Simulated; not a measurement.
**Charge transition levels of In started on a Si site next to a N vacancy in β-Si3N4 (first site at 0.232, 0.406, 0.417 in fractions of the cell)**

Supercell of 41 atoms (a = 7.625 Å, b = 7.625 Å, c = 8.731 Å, α = 90.00°, β = 90.00°, γ = 120.00°), the single k point (¼, ¼, ¼) without its symmetry partners, the program with PAW and plane waves, without spin–orbit coupling. Each charge state was relaxed with PBEsol; where several starts ran, each row takes the lowest. The valence top and gap of the host come from its small cell on a dense mesh, with the band extrema sought between the mesh points, lined up by the mean potential. Energies hold the monopole and alignment terms (assumed dielectric constant 8) and put the Fermi level at the host's valence top.

PBEsol (host gap 4.19 eV):

```csv
charge,energy less that of q = +2 (eV),moment (μB),nearest atoms to the placed atom or the middle of the vacant sites (Å)
+2,0.000,0 (no spin),"N 2.01, N 2.01, N 2.13, Si 2.97"
+1*,-0.164,1.0,"N 2.09, N 2.10, N 2.13, Si 2.69"
0,-0.643,0 (no spin),"N 2.09, N 2.09, N 2.10, Si 2.70"
−1,1.906,1.0,"N 2.12, N 2.12, N 2.15, Si 2.57"
```

Q: Where do the PBEsol transition levels lie? A level (q/q′) is [E(q′) − E(q)]/(q − q′).

A: Among the charges computed, from the valence top: (+2/0) at -0.32 eV, below the gap; (0/−1) at 2.55 eV.

* the charge sits partly or wholly in a band of the host, so this cell can't place a level with this state, and a match or miss with it says little.

A level within a few tenths of an eV of an edge may be shallow, or near the edge only because that functional's gap is too small. A cell of this size at one k point can't place a shallow carrier.

Semilocal functionals tend to spread a hole or an electron that a hybrid traps.

Each state relaxed from few starts and may have missed a lower structure; the structure can change with the charge, also beyond the atoms listed.

By PBEsol the host's top filled band at this k point lies 0.42 eV below the valence top and its lowest empty band 0.52 eV above the conduction edge. A charge in those bands shifts the levels by as much, and the point-charge term doesn't apply to it.

A level outside the gap means that one of its two charge states isn't stable for a Fermi level in the gap, in this cell.

Among the charges computed, the complex has one level well inside the gap, (0/−1) at 2.55 eV, somewhat above the middle. It therefore acts as a deep electron trap rather than a source of free holes. Electron counting explains why: indium brings one valence electron fewer than silicon, while the missing nitrogen leaves three electrons in dangling bonds. The acceptor and donor thus compensate each other, leaving an electron pair in the neutral complex. With indium's three valence electrons taken up by the remaining nitrogen neighbours, this pair probably sits largely in a bond between the two silicon atoms across the vacancy.

The next electron must enter a higher state. On its capture the nearest In–Si distance shrinks from 2.70 to 2.57 Å, from a weak contact to an ordinary bond length, while the In–N distances grow slightly. This suggests a state with In–Si bonding character. Whether a second electron would pair with the first, and so limit the range of the singly negative state, remains open without the −2 charge.

Timing: 9 of the runs behind this took 2.1 to 49 s of wall time each (median 6 s), on 7 to 8 threads of Arm Neoverse V2, plus one NVIDIA GB300 GPU for 4 of the runs. Of these: PBEsol single point (5 runs), 2.1 to 6.9 s each on 7 to 8 threads, plus one NVIDIA GB300 GPU for 2 of the runs; PBEsol relaxation (3 runs, 41 atoms), 14 to 49 s each on 7 to 8 threads, plus one NVIDIA GB300 GPU for one of the runs. Launch command of the longest: `dft run in.yaml --threads 7 --pin off --max-ram 13300MiB --runs-dir r --events-out ev --progress --plain`. Each time covers all that its run computed. The machines were shared, so the times are rough. The program was a development build.
